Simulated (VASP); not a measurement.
## VASP 6.6.1 run: Mg$_{2}$Sn

INCAR

```
LREAL = .FALSE.
GGA = PE
ISMEAR = -1
NBANDS = 16
LASPH = .TRUE.
LCHARG = .FALSE.
NSW = 0
ISIF = 2
LWAVE = .FALSE.
SIGMA = 0.02
IBRION = -1
EDIFF = 1E-7
PREC = Accurate
ENCUT = 520
ISPIN = 2
NELM = 120
MAGMOM = -3 3 3
```

KPOINTS

```
KPOINTS created by Atomic Simulation Environment
0
Gamma
6 6 6
0 0 0
```

POSCAR

```
Sn Mg
 1.0000000000000000
     0.0000000000000000    3.3799352820999999    3.3461359292999999
     3.3799352820999999    0.0000000000000000    3.3461359292999999
     3.3799352820999999    3.3799352820999999    0.0000000000000000
 Sn  Mg
   1   2
Cartesian
  0.0000000000000000  0.0000000000000000  0.0000000000000000
  1.6899676410499997  1.6899676410499997  1.6730679646499995
  5.0699029231499990  5.0699029231499990  5.0192038939499986
```

The recommended PBE PAW datasets give the neutral cell 18 valence electrons.

Command

```
mpirun -np 1 vasp_std
```

OSZICAR

```
N       E                     dE             d eps       ncg     rms          rms(c)
DAV:   1     0.108190696269E+03    0.10819E+03   -0.83658E+03  1920   0.115E+03
DAV:   2     0.938458370806E+01   -0.98806E+02   -0.95841E+02  2080   0.309E+02
DAV:   3     0.108332459999E+01   -0.83013E+01   -0.82677E+01  2520   0.792E+01
DAV:   4     0.854770809768E+00   -0.22855E+00   -0.22851E+00  2400   0.137E+01
DAV:   5     0.843909220428E+00   -0.10862E-01   -0.10861E-01  2944   0.276E+00    0.159E+01
DAV:   6    -0.690841903904E+01   -0.77523E+01   -0.99443E+00  2232   0.157E+01    0.633E+00
DAV:   7    -0.738271207344E+01   -0.47429E+00   -0.11454E+00  2216   0.741E+00    0.170E+00
DAV:   8    -0.739624282491E+01   -0.13531E-01   -0.13238E-01  2400   0.276E+00    0.816E-01
DAV:   9    -0.739422365825E+01    0.20192E-02   -0.14372E-02  2224   0.103E+00    0.293E-01
DAV:  10    -0.739560217531E+01   -0.13785E-02   -0.39613E-03  2064   0.320E-01    0.103E-01
DAV:  11    -0.739571629280E+01   -0.11412E-03   -0.93635E-04  2224   0.261E-01    0.425E-02
DAV:  12    -0.739577798392E+01   -0.61691E-04   -0.18632E-04  2104   0.144E-01    0.261E-02
DAV:  13    -0.739570312844E+01    0.74855E-04   -0.33033E-05  2328   0.564E-02    0.104E-02
DAV:  14    -0.739570254528E+01    0.58316E-06   -0.38246E-06  2160   0.118E-02    0.463E-03
DAV:  15    -0.739570331422E+01   -0.76894E-06   -0.21594E-06  1984   0.869E-03    0.208E-03
DAV:  16    -0.739570347969E+01   -0.16547E-06   -0.26569E-07  2312   0.280E-03    0.488E-04
DAV:  17    -0.739570349437E+01   -0.14685E-07   -0.17601E-08  1296   0.905E-04
   1 F= -.73957035E+01 E0= -.73955953E+01  d E =-.216439E-03  mag=    -0.0000
```

It converged. Results: pressure 1.4 GPa; magnetic moment of the cell 0.00 μB.

On sound settings PBE gives a gap of -0.24 eV on its mesh and a pressure of 1.4 GPa for the intended cell.

The run took about 72 s on one core of a shared host (Intel Xeon Platinum 8488C) and held 0.27 GiB at most.
